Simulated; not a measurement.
Structure: CaO in the zincblende structure, at its r2SCAN minimum. Space group F-43m (No. 216), cubic; conventional cell a = 5.213 Å, 17.71 Å³ an atom. Ca is surrounded by 4 O at 2.26 Å; O is surrounded by 4 Ca at 2.26 Å.

```cif
data_structure
_symmetry_space_group_name_H-M 'F-43m'
_symmetry_Int_Tables_number 216
_cell_length_a 5.2135
_cell_length_b 5.2135
_cell_length_c 5.2135
_cell_angle_alpha 90.000
_cell_angle_beta 90.000
_cell_angle_gamma 90.000
_cell_volume 141.70
loop_
_atom_site_label
_atom_site_type_symbol
_atom_site_symmetry_multiplicity
_atom_site_Wyckoff_symbol
_atom_site_fract_x
_atom_site_fract_y
_atom_site_fract_z
_atom_site_occupancy
Ca1 Ca 4 a 0.00000 0.00000 0.00000 1
O1 O 4 d 0.25000 0.25000 0.75000 1
```

3 runs of a plane-wave code on this cell differ in the functional (and in the settings that go with it). Levels are in eV from each run's valence top; v1 is the last filled band, c1 the first empty one.

Run A, mean stress -0.3 GPa (compression positive):
```
point     v2     v1    c1    c2
    Γ  -0.61  -0.61  4.52  9.74
    X   0.00   0.00  6.22  8.17
    U  -0.28  -0.10  6.33  8.28
    L  -0.35  -0.35  7.52  9.58
    W  -0.57   0.00  6.27  7.99
```

Run B, mean stress 0.0 GPa (compression positive):
```
point     v2     v1    c1     c2
    Γ  -0.61  -0.61  5.44  10.91
    X   0.00   0.00  7.27   9.21
    U  -0.30  -0.10  7.40   9.32
    L  -0.35  -0.35  8.62  10.55
    W  -0.59   0.00  7.34   9.03
```

Run C, mean stress -0.7 GPa (compression positive):
```
point     v2     v1    c1     c2
    Γ  -0.61  -0.61  5.69  11.37
    X   0.00   0.00  7.51   9.60
    U  -0.30  -0.10  7.65   9.71
    L  -0.35  -0.35  8.89  10.92
    W  -0.59   0.00  7.58   9.42
```

Q: Match the runs to r2SCANh, PBE0, r2SCAN0.

A: A is r2SCANh, B is PBE0, C is r2SCAN0. In order of the gap: r2SCANh 4.52, PBE0 5.44, r2SCAN0 5.69 eV.

The cell comes from a prototype generator: it can be a known phase or a hypothetical one. Spin polarisation is off.

The stress of a hybrid is loosely converged in these runs.

The meshes of the hybrids are coarse, so their gaps aren't converged to the digits shown.

Wall time of the runs with 2 atoms in the input: PBE band structure, 1.6 s; PBE relaxation, 4.4 s; r2SCAN relaxation, 4.8 s; PBE0 single point, 24 s; r2SCANh single point, 39 s; r2SCAN0 single point, 39 s. They ran on 2 threads of Arm Neoverse V1. Launch command: `dft run input.yaml --threads 2 --pin off --max-ram 2211MiB --backend cpu --events-out ev --progress --plain --runs-dir out`. This isn't a like-for-like benchmark. The hosts were shared, so the times are rough. The program was a development build.
